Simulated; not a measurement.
Input file:

```yaml
crystal:
  lattice:
    - [3.3907077979, 0.0, 0.0]
    - [-1.695353899, 2.9364390898, 0.0]
    - [0.0, 0.0, 32.0]
  atoms:
    - { symbol: Nb, position: [0.0, 0.0, 0.5022467401] }
    - { symbol: S, position: [0.3333333333, 0.6666666667, 0.5493176513] }
    - { symbol: Se, position: [0.6666666667, 0.3333333333, 0.4484356086] }
  periodic: [true, true, false]
basis:
  ecutwfc: 420
kpoints:
  mp_grid: { grid: [15, 15, 1] }
  band_path:
    path:
      - [0, 0, 0]
      - [0.5, 0, 0]
      - [0.333333333333, 0.333333333333, 0]
      - [0, 0, 0]
    npoints: 8
hamiltonian:
  xc: pbe
  dispersion: d3bj
scf:
  occupations: { method: gaussian, width: 0.1 }
output:
  forces: true
  stress: true
  eigenvalues: true
efield:
  axis: 3
  amplitude: 0.35
```

It can be run as
```bash
dft run input.yaml --threads 1 --pin off --backend cpu --events-out ev --progress --plain --runs-dir out  # memory cap (--max-ram) not shown
```

All numbers below come from DFT PBE+D3(BJ), scalar-relativistic, plane waves, PAW.

From the run's log, abridged:

```
Pseudopotentials: kind: paw
Pseudopotential: Nb, paw, valence charge 13, recommended cutoff 420 eV (normal)
Pseudopotential: S, paw, valence charge 6, recommended cutoff 420 eV (normal)
Pseudopotential: Se, paw, valence charge 16, recommended cutoff 420 eV (normal)
Functional definition: PBE
Crystal: 3 atoms, lattice volume = 318.611 Å³
Basis set: ecut = 420 eV, 6275 PW (Γ), exchange–correlation on 48×48×432 points (8 copies of the dense FFT grid, shifted against one another)
Bands: 22, of which v1, the nominal top of the filled ones, is band 18 counted from 1 (17 counted from 0)
Symmetry: 6 space group operations
Space group: P3m1 (ITA 156), of the structure as read, at distance tolerance 6.8e-5 Å
k-points: 27 of 225 (time reversal used)
Initial density: superposition of atomic densities (neutral atoms: chi_scale 0, normalization atom, screened)
Initial wavefunctions: pseudopotential atomic-orbital guess
Functional: x = pbe(κ = 0.804, μ = 0.21951497), c = pbe(β = 0.06672455)
SCF iter   1: F=—  HF=-10928.715829 eV  |F-HF|=—  |Δ(HF+E_count)|=         —  Δρ=3.32e-2  dr2=6.38e0  ethr=3.10e-3  p=0.119 e·Å  V_vac-E_F(+/−)=7.39/3.47 eV  ⟨swp⟩=13.4  Hψ=4695  notcnv=0
efield: sawtooth ramp at fractional position 0.7801 (placed from the atoms, in the widest stretch of the axis that holds none; the zero of the levels goes with the place), width 0.4375; the density the first Hamiltonian is built on has a dipole p = 0.119 e·Å; `efield.dipole_correction` is off, so that where the cell repeats along the axis the dipole's images put a field D = 6.74e-2 V/Å through it; the planar-averaged density in the ramp window peaks in size at 6.2e-4 e/Å³
SCF iter   2: F=—  HF=-10927.845223 eV  |F-HF|=—  |Δ(HF+E_count)|=   8.71e-1  Δρ=2.79e-2  dr2=3.91e0  ethr=3.10e-3  p=0.088 e·Å  V_vac-E_F(+/−)=7.04/2.55 eV  ⟨swp⟩=4.9  Hψ=1879  notcnv=0  defer=3
SCF iter   3: F=—  HF=-10927.201576 eV  |F-HF|=—  |Δ(HF+E_count)|=   6.44e-1  Δρ=7.12e-3  dr2=3.54e-1  ethr=3.10e-3  p=0.089 e·Å  V_vac-E_F(+/−)=7.16/2.72 eV  ⟨swp⟩=3.9  Hψ=1620  notcnv=0  defer=3
SCF iter   4: F=—  HF=-10927.158520 eV  |F-HF|=—  |Δ(HF+E_count)|=   4.31e-2  Δρ=1.69e-3  dr2=1.83e-2  ethr=1.01e-3  p=0.081 e·Å  V_vac-E_F(+/−)=7.32/2.74 eV  ⟨swp⟩=3.0  Hψ=1173  notcnv=0  defer=3
SCF iter   5: F=—  HF=-10927.153679 eV  |F-HF|=—  |Δ(HF+E_count)|=   4.84e-3  Δρ=6.29e-4  dr2=2.81e-3  ethr=5.22e-5  p=0.080 e·Å  V_vac-E_F(+/−)=7.28/2.67 eV  ⟨swp⟩=3.6  Hψ=1306  notcnv=0  defer=3
SCF iter   6: F=—  HF=-10927.153960 eV  |F-HF|=—  |Δ(HF+E_count)|=   2.81e-4  Δρ=1.79e-4  dr2=2.31e-4  ethr=8.04e-6  p=0.079 e·Å  V_vac-E_F(+/−)=7.30/2.66 eV  ⟨swp⟩=2.8  Hψ=1093  notcnv=0  defer=3
SCF iter   7: F=—  HF=-10927.153932 eV  |F-HF|=—  |Δ(HF+E_count)|=   2.89e-5  Δρ=3.27e-5  dr2=5.49e-6  ethr=6.60e-7  p=0.078 e·Å  V_vac-E_F(+/−)=7.30/2.66 eV  ⟨swp⟩=3.1  Hψ=1207  notcnv=0  defer=3
SCF iter   8: F=—  HF=-10927.153854 eV  |F-HF|=—  |Δ(HF+E_count)|=   7.72e-5  Δρ=1.09e-5  dr2=1.08e-6  ethr=1.57e-8  p=0.078 e·Å  V_vac-E_F(+/−)=7.31/2.66 eV  ⟨swp⟩=3.4  Hψ=1322  notcnv=0  defer=3
SCF iter   9: F=—  HF=-10927.153855 eV  |F-HF|=—  |Δ(HF+E_count)|=   7.55e-7  Δρ=4.36e-6  dr2=1.24e-7  ethr=3.07e-9  p=0.078 e·Å  V_vac-E_F(+/−)=7.31/2.66 eV  ⟨swp⟩=3.2  Hψ=1237  notcnv=0  defer=3
SCF iter  10: F=-10927.153855 eV  HF=-10927.153855 eV  |F-HF|=2.34e-8  |Δ(HF+E_count)|=   5.72e-8  Δρ=9.68e-7  dr2=3.00e-9  ethr=2.86e-10  p=0.078 e·Å  V_vac-E_F(+/−)=7.31/2.66 eV  ⟨swp⟩=12.6  Hψ=3424  notcnv=0
SCF 1 converged in 10 iterations: F = -10927.153855 eV  dr2 = 3.00e-9
efield: sawtooth ramp at fractional position 0.7801 (kept from the solve that this one continues, or follows in the run), width 0.4375; the density the first Hamiltonian is built on has a dipole p = 0.078 e·Å; `efield.dipole_correction` is off, so that where the cell repeats along the axis the dipole's images put a field D = 4.44e-2 V/Å through it; the planar-averaged density in the ramp window peaks in size at 6.2e-6 e/Å³
SCF converged after 10 iterations
Free energy (F): -10927.153855 eV
Harris-Foulkes:  -10927.153855 eV  (|F-HF|=2.34e-8)
Internal energy: -10927.140450 eV  (E = F + TS)
E sigma→0 (E₀):  -10927.147153 eV
Entropy (-TS):   -0.013405 eV (-4.468 meV/atom)
Fermi energy:    -5.101345 eV
Dipole field:    D = 0.044392 V/Å  (p = 0.078163 e·Å, saw-weighted)
Work function:   not extracted (applied field tilts the vacuum); planar V_es + V_field profile in the machine report
Levels:          The Fermi level and band energies are counted from a zero that moves with the ramp; work functions are not
--- Per-component energies (eV) ---
  E_band       = -1049.932505
  E_kinetic    = 619.360646
  E_local      = -75674.136814  (includes V_loc(G=0)·N_el)
  E_nonlocal   = -448.655043
  E_hartree    = 37375.133253
  E_xc         = -377.118644
  E_vxc        = -398.876541  (∫ρ·V_xc dr)
  E_paw        = -5584.462121  (= ΣΔE_a)
  E_vpaw       = 107.291759  (= ΣTr[D̂ρ^β])
  E_aug_tail   = -0.000579  (compensation charges beyond the density's cutoff)
  E_efield     = -0.027357  (sawtooth field / dipole correction)
  E_vefield    = -5.186063  (∫n·V_field dr)
  E_ewald      = 33163.724475
  E_disp       = -0.958266  (pairwise vdW)
  E_smearing   = -0.013405  (= −TS)
--- Forces (eV/Å), atoms counted from 1 ---
  atom   1  Nb     0.00000000     0.00000000     0.04368718
  atom   2  S      0.00000000     0.00000000    -0.02772842
  atom   3  Se     0.00000000     0.00000000    -0.01593868
--- 2D stress c σ (N/m, compression-positive) ---
        0.015243       0.000000       0.000000
        0.000000       0.015243       0.000000
        0.000000       0.000000       0.000000
  P = ½ c Tr σ = 0.0152 N/m
--- Band table (eV; the first three rows and the last of 27) ---
  k-point 0: bands = ["-60.7228", "-52.7848", "-52.7848", "-52.7588", "-52.7588", "-52.7459", "-36.7839", "-36.6924", "-36.6924", "-19.2840", "-18.1943", "-10.6028", "-8.3402", "-8.3402", "-7.5378", "-5.0863", "-5.0863", "-5.0278", "-5.0278", "-4.8750", "-1.8419", "-1.3244"]
  k-point 1: bands = ["-60.7216", "-52.7848", "-52.7847", "-52.7589", "-52.7589", "-52.7458", "-36.7809", "-36.7064", "-36.6955", "-19.2266", "-18.1789", "-10.5255", "-8.6087", "-8.3117", "-7.3109", "-5.8214", "-5.5689", "-4.9732", "-4.5437", "-4.4988", "-1.7820", "-1.5746"]
  k-point 2: bands = ["-60.7181", "-52.7848", "-52.7843", "-52.7590", "-52.7589", "-52.7456", "-36.7725", "-36.7457", "-36.7043", "-19.0606", "-18.1344", "-10.3043", "-9.0422", "-8.2443", "-7.0808", "-6.7441", "-6.0110", "-5.0880", "-4.1803", "-4.1002", "-2.0408", "-1.4964"]
  k-point 26: bands = ["-60.6910", "-52.7830", "-52.7830", "-52.7597", "-52.7591", "-52.7443", "-36.9150", "-36.9078", "-36.7044", "-17.6318", "-17.5349", "-9.8976", "-9.7950", "-9.6964", "-8.3251", "-8.3217", "-8.1861", "-3.8010", "-3.7767", "-3.6755", "-1.3037", "-1.1573"]
```

The calculation finished and met its thresholds.

Spin polarisation was left out, and a magnetic state may lie lower.

Run time: the PBE+D3(BJ) single point behind this (3 atoms in its input) needed 31 s on one thread (processor not recorded). The program was a development build.
